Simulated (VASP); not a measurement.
# HCl, relaxation of the atoms: which settings are enough?

HCl, molecule in box, 2 atoms in the cell. PBE; PAW potentials Cl, H (PBE set). VASP 6.6.1.

Wanted: energy within 2 meV/atom; shortest distances from each atom, periodic images included within 0.005 Å.

What the run is for: geometry.

Caution: several EDIFFG values stop at the same step here, so the series hardly tests them.

POSCAR:
```
HCl
1.0
   11.0000000000      0.0000000000      0.0000000000
    0.0000000000     10.0000000000      0.0000000000
    0.0000000000      0.0000000000     10.0000000000
Cl H
1 1
Direct
    0.5485530000      0.4939320000      0.5323890000
    0.4511770000      0.5249110000      0.4754810000
```

The series start from Plane-wave cutoff (eV): 340; Ionic threshold (EDIFFG): -0.01; Electronic threshold (eV): 1e-6; Precision mode (PREC): Accurate; Electronic steps between moves: NELMIN=4 ALGO=Normal. Each series keeps the choices made before it, and each single choice may use up half of a tolerance.

## Plane-wave cutoff (eV)

| Plane-wave cutoff (eV) | Energy less reference (meV/atom) | Shortest distances from each atom, periodic images included, largest deviation (Å) | SCF iterations | Time (s) |
|---|---|---|---|---|
| 230 | 41.8 | 0.0135 | 54 | 49 |
| 260 | 23.1 | 0.0087 | 53 | 63 |
| 300 | 12.0 | 0.0048 | 53 | 72 |
| 340 | 6.3 | 0.0027 | 53 | 113 |
| 420 | 1.9 | 0.0009 | 52 | 148 |
| 520 (reference) | 0.0 | 0.0000 | 52 | 225 |

Chosen: 520; the next looser run is off by more than half of the tolerance, so convergence isn't shown beyond this value.

## Ionic threshold (EDIFFG)

| Ionic threshold (EDIFFG) | Energy less reference (meV/atom) | Shortest distances from each atom, periodic images included, largest deviation (Å) | SCF iterations |
|---|---|---|---|
| -0.1 | 0.0 | 0.0004 | 52 |
| -0.05 | 0.0 | 0.0004 | 52 |
| -0.02 | 0.0 | 0.0004 | 52 |
| -0.01 | 0.0 | 0.0004 | 52 |
| -0.005 | 0.0 | 0.0004 | 52 |
| -0.002 (reference) | 0.0 | 0.0000 | 84 |

Chosen: -0.1, the loosest value from which every tighter one stays within half of the tolerance.

The chosen run and the next tighter one took the same steps, so the threshold itself isn't tested here.

## All choices together

| Input | Energy less reference (meV/atom) | Shortest distances from each atom, periodic images included, largest deviation (Å) |
|---|---|---|
| the program's defaults (naive) | 31.3 | 0.0083 |
| chosen settings | 0.0 | 0.0004 |
| reference settings throughout | 0.0 | 0.0000 |

The chosen settings stay within the tolerance of the reference run, but the reference itself isn't shown to be converged in: Plane-wave cutoff (eV), Electronic threshold (eV).

Values of the reference run: Shortest distances from each atom, periodic images included: 1.285, 9.485, 9.762, 9.923, 1.285, 9.485, 9.762, 9.923 Å.

## The input

INCAR:
```
SYSTEM = HCl
GGA = PE ; ISMEAR = 0
SIGMA = 0.03 ; LWAVE = .FALSE.
LCHARG = .FALSE. ; ISIF = 0
NSW = 120 ; PREC = Accurate
LASPH = .TRUE. ; LREAL = .FALSE.
ALGO = Normal ; EDIFF = 1E-6
NELM = 120 ; GGA_COMPAT = .FALSE.
IBRION = 2 ; EDIFFG = -0.1
NELMIN = 4 ; ENCUT = 520
EFERMI = MIDGAP ; NELMDL = -8
```

KPOINTS:
```
k-points
0
Gamma
  1 1 1
```

Commands:
```
cat potpaw_PBE.64/Cl/POTCAR potpaw_PBE.64/H/POTCAR > POTCAR
mpirun -np 1 vasp_gam > vasp.out
```

The chosen input took VASP 6.6.1 222 s on 1 core (Intel Xeon Platinum 8259CL @ 2.50GHz (Skylake/Cascade Lake)), a shared host.
